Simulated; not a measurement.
Theory: DFT PBE, scalar-relativistic, plane waves, PAW. Settings: cutoff 420 eV, Γ-centred meshes spaced at most about 0.3 Å⁻¹, and about 0.25 Å⁻¹ or finer for metals (2π included), Gaussian smearing. Spin is collinear in cells that carry moments; the others ran without spin or lost their moments.

These are static total energies at zero pressure.

Question: Which of these relaxed structures of Ti2TeAs2 is the lowest in energy?
A.
(no moments)
```cif
data_structure
_symmetry_space_group_name_H-M 'P3m1'
_symmetry_Int_Tables_number 156
_cell_length_a 3.7876
_cell_length_b 3.7876
_cell_length_c 8.7866
_cell_angle_alpha 90.000
_cell_angle_beta 90.000
_cell_angle_gamma 120.000
_cell_volume 109.16
loop_
_atom_site_label
_atom_site_type_symbol
_atom_site_symmetry_multiplicity
_atom_site_Wyckoff_symbol
_atom_site_fract_x
_atom_site_fract_y
_atom_site_fract_z
_atom_site_occupancy
Ti1 Ti 1 c 0.66667 0.33333 0.80005 1
Ti2 Ti 1 b 0.33333 0.66667 0.48160 1
Te1 Te 1 a 0.00000 0.00000 0.28232 1
As1 As 1 a 0.00000 0.00000 0.63967 1
As2 As 1 a 0.00000 0.00000 0.95795 1
```

B.
(parallel moments up to 0.2 μB)
```cif
data_structure
_symmetry_space_group_name_H-M 'I4/mmm'
_symmetry_Int_Tables_number 139
_cell_length_a 3.7995
_cell_length_b 3.7995
_cell_length_c 13.3757
_cell_angle_alpha 90.000
_cell_angle_beta 90.000
_cell_angle_gamma 90.000
_cell_volume 193.09
loop_
_atom_site_label
_atom_site_type_symbol
_atom_site_symmetry_multiplicity
_atom_site_Wyckoff_symbol
_atom_site_fract_x
_atom_site_fract_y
_atom_site_fract_z
_atom_site_occupancy
Ti1 Ti 4 e 0.00000 0.00000 0.38849 1
Te1 Te 2 a 0.00000 0.00000 0.00000 1
As1 As 4 d 0.00000 0.50000 0.25000 1
```

C.
(parallel moments up to 0.7 μB)
```cif
data_structure
_symmetry_space_group_name_H-M 'I4/mmm'
_symmetry_Int_Tables_number 139
_cell_length_a 5.1520
_cell_length_b 5.1520
_cell_length_c 9.0688
_cell_angle_alpha 90.000
_cell_angle_beta 90.000
_cell_angle_gamma 90.000
_cell_volume 240.71
loop_
_atom_site_label
_atom_site_type_symbol
_atom_site_symmetry_multiplicity
_atom_site_Wyckoff_symbol
_atom_site_fract_x
_atom_site_fract_y
_atom_site_fract_z
_atom_site_occupancy
Ti1 Ti 4 c 0.00000 0.50000 0.00000 1
Te1 Te 2 a 0.00000 0.00000 0.00000 1
As1 As 4 e 0.00000 0.00000 0.36203 1
```

D.
(no moments)
```cif
data_structure
_symmetry_space_group_name_H-M 'R3m:H'
_symmetry_Int_Tables_number 160
_cell_length_a 3.6701
_cell_length_b 3.6701
_cell_length_c 26.9806
_cell_angle_alpha 90.000
_cell_angle_beta 90.000
_cell_angle_gamma 120.000
_cell_volume 314.73
loop_
_atom_site_label
_atom_site_type_symbol
_atom_site_symmetry_multiplicity
_atom_site_Wyckoff_symbol
_atom_site_fract_x
_atom_site_fract_y
_atom_site_fract_z
_atom_site_occupancy
Ti1 Ti 3 a 0.33333 0.66667 0.27643 1
Ti2 Ti 3 a 0.33333 0.66667 0.05369 1
Te1 Te 3 a 0.66667 0.33333 0.12058 1
As1 As 3 a 0.00000 0.00000 0.22317 1
As2 As 3 a 0.66667 0.33333 0.33313 1
```

Answer: D. The next of these, A, lies 59 meV/atom higher. Forms: D R3m; A P3m1; B I4/mmm; C I4/mmm. Counting As or Te atoms around Ti (for each partner element, those within 1.25 times its shortest distance or 1.15 times the sum of covalent radii, where it is the nearest in units of that sum or under 1.3; a plus sign parts groups by distance over the sum of covalent radii): D has Ti 6; A has Ti 6; B has Ti 8; C has Ti 2+4. C holds As–As pairs (shortest 2.50 Å) (bonds between like non-metal atoms; other contacts aren't counted). All come from invented guesses.

No dispersion correction is applied, so the spacing and binding between layers, chains or molecules are poorly described (I4/mmm at 24.1 Å³/atom), and this can change margins and order among such cells. Spin–orbit coupling, which can matter for Te, is left out. The magnetic state reached may not be the lowest. Cells relaxed within their symmetry can be saddle points. Some types were kept out of the candidates beforehand, so the set may lack a known form.
